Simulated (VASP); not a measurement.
The system is LaAl.

```xyz
2
Lattice="0.0000 2.8019 2.8019 2.8019 0.0000 2.8019 2.8019 2.8019 0.0000" Properties=species:S:1:pos:R:3 pbc="T T T"
La    0.0000    0.0000    0.0000
Al    2.8019    2.8019    2.8019
```

The cell was built by a generator and needn't be a form met in nature.

The cell isn't the ideal one: species swapped into the HoTe type (Fm-3m, No. 225).

- Program: VASP 6.6.1
- Task: relaxation of cell and atoms
- Functional: PBE
- Potentials or basis: VASP PAW PBE potentials, release 64 (La, Al)
- Cutoff: 600 eV
- k mesh: 6 × 6 × 6
- Occupations: gaussian, width 0.1 eV
- Spin: no spin polarisation

At the start: pressure 28.8 GPa; volume 22.00 Å³/atom.

Problem. How do energy, volume and symmetry change on relaxing?

Solution. Over 4 steps the energy falls by 743.3 meV/atom and the volume is 32.89 Å³/atom (+49.5 %); space group Fm-3m (No. 225, to 0.05 Å).

Step by step:
| step | energy change (eV) | largest force (eV/Å) | pressure (GPa) | volume (Å³) |
| --- | --- | --- | --- | --- |
| 1 | 0.0000 | 0.0000 | 28.77 | 43.99 |
| 2 | -1.3736 | 0.0000 | -3.89 | 74.24 |
| 3 | -1.4862 | 0.0000 | 0.29 | 65.25 |
| 4 | -1.4866 | 0.0000 | -0.04 | 65.78 |

Final structure:
```
CELL_PARAMETERS angstrom
0.00000 3.20394 3.20394
3.20394 0.00000 3.20394
3.20394 3.20394 0.00000
ATOMIC_POSITIONS crystal
La 0.00000 0.00000 0.00000
Al 0.50000 0.50000 0.50000
```

Caveat: the volume moved by over 15 % at a fixed basis, so the end points are rough.

Time and hardware: the PBE cell relaxation behind this (2 atoms in its input) took 56 s of wall time on one MPI rank of Intel Xeon Platinum 8488C (Sapphire Rapids). Command: `mpirun -np 1 vasp_std > vasp.out`. The host was shared with other jobs.
